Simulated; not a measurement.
Computed with DFT PBE, scalar-relativistic, plane waves, PAW. Cutoff 420 eV, Γ-centred meshes of about 0.25 Å⁻¹ or finer for metals and 0.3 Å⁻¹ for insulators (2π included), Gaussian smearing. No spin polarisation.

These are static total energies at zero pressure.

Two forms of Si2Sn3 were relaxed alike.

A.

```cif
data_structure
_symmetry_space_group_name_H-M 'I4/mmm'
_symmetry_Int_Tables_number 139
_cell_length_a 3.3972
_cell_length_b 3.3972
_cell_length_c 21.4597
_cell_angle_alpha 90.000
_cell_angle_beta 90.000
_cell_angle_gamma 90.000
_cell_volume 247.66
loop_
_atom_site_label
_atom_site_type_symbol
_atom_site_symmetry_multiplicity
_atom_site_Wyckoff_symbol
_atom_site_fract_x
_atom_site_fract_y
_atom_site_fract_z
_atom_site_occupancy
Si1 Si 4 e 0.00000 0.00000 0.26185 1
Sn1 Sn 2 a 0.00000 0.00000 0.00000 1
Sn2 Sn 4 e 0.00000 0.00000 0.38811 1
```

B.

```cif
data_structure
_symmetry_space_group_name_H-M 'R-3m:H'
_symmetry_Int_Tables_number 166
_cell_length_a 4.0661
_cell_length_b 4.0661
_cell_length_c 25.4505
_cell_angle_alpha 90.000
_cell_angle_beta 90.000
_cell_angle_gamma 120.000
_cell_volume 364.40
loop_
_atom_site_label
_atom_site_type_symbol
_atom_site_symmetry_multiplicity
_atom_site_Wyckoff_symbol
_atom_site_fract_x
_atom_site_fract_y
_atom_site_fract_z
_atom_site_occupancy
Si1 Si 6 c 0.66667 0.33333 0.73288 1
Sn1 Sn 6 c 0.00000 0.00000 0.78816 1
Sn2 Sn 3 a 0.00000 0.00000 0.00000 1
```

**Question.** Which is lower in energy, and by how much?

**Answer.** A is lower, by 9 meV/atom. A has space group I4/mmm (No. 139), 24.8 Å³/atom and no gap on its mesh; B has the tetradymite type, space group R-3m (No. 166), 24.3 Å³/atom and no gap. Counting Si atoms around Sn (those within 1.25 times the shortest such distance or 1.15 times the sum of covalent radii, 1.27 where that leaves under three; a plus sign parts nearer from farther groups; the shortest distance is added where it exceeds 1.18 times the sum of covalent radii; a slash parts the counts of unlike sites), A has Sn 1/10+8 from 5.6 Å and B has Sn 3/6. Even the lower one lies +0.25 eV/atom against the reference forms of the elements (uncorrected), so neither is stable at this level. Both come from trial cells of a structure search, whose lowest cell (R-3m, 29.6 Å³/atom) lies 93 meV/atom below the lower of the two.

The k mesh leaves some 4 meV/atom of noise in the energy of each metallic cell. Cells relaxed within their symmetry can be saddle points. Some candidate types were left out of the draw beforehand, so a known form may be missing.

Cost: 3 of the runs behind this (PBE cell relaxation; inputs of 5 to 10 atoms) needed 1.9 to 3.1 min of wall time each, on 1 to 4 threads of Arm Neoverse V2 or Intel Xeon Platinum 8488C (Sapphire Rapids). Launch command of the longest: `dft run input.yaml --threads 1 --pin off --max-ram 2560MiB --backend cpu --events-out ev --progress --plain --runs-dir out`. The hosts were shared with other jobs. The program was a development build.
